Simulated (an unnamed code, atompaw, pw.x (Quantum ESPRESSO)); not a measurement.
**Equation-of-state test of one PAW (atompaw) potential (silicon (Si))**

* Element: silicon (Si)
* Generator: atompaw 4.2.0.5
* Type: PAW
* Functional: PBE
* Relativity: scalar-relativistic
* Frozen core: [Ne]
* Valence charge: 4
* Reference configuration: 3s2 3p2
* Partial waves: 3s (bound): rc 2.10 bohr; 3s channel at 0.95 Ry: rc 2.10 bohr; 3p (bound): rc 2.10 bohr; 3p channel at 0.15 Ry: rc 1.85 bohr; 3d channel at 0.35 Ry: rc 2.10 bohr; 3d channel at 1.35 Ry: rc 2.10 bohr
* Local potential: troulliermartins scheme with l = 3 at 0.5 Ry, radius 1.55 bohr
* Core correction: smooth core density matched at 1.45 bohr
* Augmentation charge: sinc compensation charge, radius 1.54 bohr; PAW radius 2.10 bohr; waves and projectors: custom rrkj gramschmidtortho

Atomic tests: cutoffs needed: 8 Ry and 15 Ry (the cutoffs (Ry, on a coarse ladder) from which the occupation-weighted sum of valence levels, in a spherical-Bessel basis at the reference potential, stays within 10 and 1 mRy of its value at 400 Ry); ghost test: no extra level below or beside the all-electron valence levels (s, p, d, f tested) (spherical-Bessel basis up to 400 Ry, 20 bohr box); lowest eigenvalue of the overlap operator: 0.38 (s channel).

Crystal test: bcc Si in pw.x 7.5, no spin, 15³ k-points, Fermi–Dirac smearing 0.01 Ry, cutoffs 40/400 Ry. The reference is all-electron LAPW (unnamed code) with the same functional, mesh and smearing; V0 and B0 come from Birch–Murnaghan fits to the pressures at five volumes. Errors are pseudo minus all-electron; Δ is the rms difference of the E(V) curves that follow from these fits, minima aligned, over ±6 % about the mean V0. Mesh and smearing are coarse, so the numbers serve the comparison and aren't converged zero-temperature values; the lattice is a test structure that the element need not adopt.

All-electron: a0 = 3.083 Å (V0 = 14.65 Å³/atom), B0 = 93.0 GPa.

Question: How far does the potential miss the all-electron equation of state?

Answer: mean pressure error (GPa): -0.10; a0 (Å): 3.082; a0 error (%): -0.03; B0 error (%): +0.2; Δ (meV/atom): 0.3.

| V (Å³/atom) | P all-electron (GPa) | P pseudo (GPa) |
| --- | --- | --- |
| 13.863 | 5.77 | 5.67 |
| 14.228 | 2.88 | 2.78 |
| 14.593 | 0.35 | 0.25 |
| 14.958 | -1.86 | -1.95 |
| 15.323 | -3.80 | -3.88 |

Question: At the middle volume, how do free energy and pressure move when the wave cutoff is lowered (ecutrho held at 400 Ry)?

Answer:

| cutoff (Ry) | shift of F (meV/atom) | shift of P (GPa) |
| --- | --- | --- |
| 18 | +7.6 | -0.02 |
| 24 | +4.8 | +0.06 |
| 32 | +1.3 | -0.05 |

Input at the middle volume:

```
&control
  calculation='scf', prefix='x', pseudo_dir='./', outdir='./tmp', tstress=.true., disk_io='none'
/
&system
  ibrav=0, nat=1, ntyp=1, ecutwfc=40, ecutrho=400, nbnd=9,
  occupations='smearing', smearing='fd', degauss=0.01
/
&electrons
  conv_thr=1e-09, mixing_beta=0.4, electron_maxstep=70
/
ATOMIC_SPECIES
Si 1.0 Si.UPF
CELL_PARAMETERS angstrom
  -1.53943562 1.53943562 1.53943562
  1.53943562 -1.53943562 1.53943562
  1.53943562 1.53943562 -1.53943562
ATOMIC_POSITIONS crystal
Si 0.0000 0.0000 0.0000
K_POINTS automatic
15 15 15 0 0 0
```

```bash
pw.x < Si.scf.in > Si.scf.out
```

Lines of the output:

```
Message from routine setup:
     using ibrav=0 with symmetry is DISCOURAGED, use correct ibrav instead
     lattice parameter (alat)  =       5.0387  a.u.
     unit-cell volume          =      98.4784 (a.u.)^3
     number of electrons       =         4.00
     number of Kohn-Sham states=            9
     kinetic-energy cutoff     =      40.0000  Ry
     charge density cutoff     =     400.0000  Ry
     scf convergence threshold =      1.0E-09
     Exchange-correlation= SLA PW PBX PBC
     number of k points=   120  Fermi-Dirac smearing, width (Ry)=  0.0100
     negative rho (up, down):  4.161E-02 0.000E+00
     iteration #  1     ecut=    40.00 Ry     beta= 0.40
     negative rho (up, down):  4.726E-02 0.000E+00
     total energy              =     -46.69038117 Ry
     estimated scf accuracy    <       0.00449758 Ry
     iteration #  2     ecut=    40.00 Ry     beta= 0.40
     negative rho (up, down):  5.551E-02 0.000E+00
     total energy              =     -46.68985793 Ry
     estimated scf accuracy    <       0.00138868 Ry
     iteration #  3     ecut=    40.00 Ry     beta= 0.40
     negative rho (up, down):  5.621E-02 0.000E+00
     total energy              =     -46.68999156 Ry
     estimated scf accuracy    <       0.00000580 Ry
     iteration #  4     ecut=    40.00 Ry     beta= 0.40
     negative rho (up, down):  5.615E-02 0.000E+00
     total energy              =     -46.69003909 Ry
     estimated scf accuracy    <       0.00000004 Ry
     iteration #  5     ecut=    40.00 Ry     beta= 0.40
     negative rho (up, down):  5.610E-02 0.000E+00
     total energy              =     -46.69003945 Ry
     estimated scf accuracy    <          9.8E-09 Ry
     iteration #  6     ecut=    40.00 Ry     beta= 0.40
     negative rho (up, down):  5.611E-02 0.000E+00
     total energy              =     -46.69003944 Ry
     estimated scf accuracy    <          8.2E-09 Ry
     iteration #  7     ecut=    40.00 Ry     beta= 0.40
     negative rho (up, down):  5.611E-02 0.000E+00
     the Fermi energy is    10.5804 ev
!    total energy              =     -46.69003945 Ry
     estimated scf accuracy    <          3.1E-10 Ry
     smearing contrib. (-TS)   =      -0.00186158 Ry
     The total energy is F=E-TS. E is the sum of the following terms:
     one-electron contribution =       5.00691385 Ry
     hartree contribution      =       0.04565263 Ry
     xc contribution           =      -3.16161405 Ry
     ewald contribution        =     -10.00782043 Ry
     one-center paw contrib.   =     -38.57130986 Ry
     convergence has been achieved in   7 iterations
     negative rho (up, down):  5.611E-02 0.000E+00
          total   stress  (Ry/bohr**3)                   (kbar)     P=        2.53
     Message from routine punch:
     Nothing written, as per user request (disk_io='none')
```

The run at the middle volume (120 k-points, 7 iterations) took about 7.5 s on one core of a shared host (Intel(R) Xeon(R) 6975P-C, 192 threads, 1512 GiB, load 66).
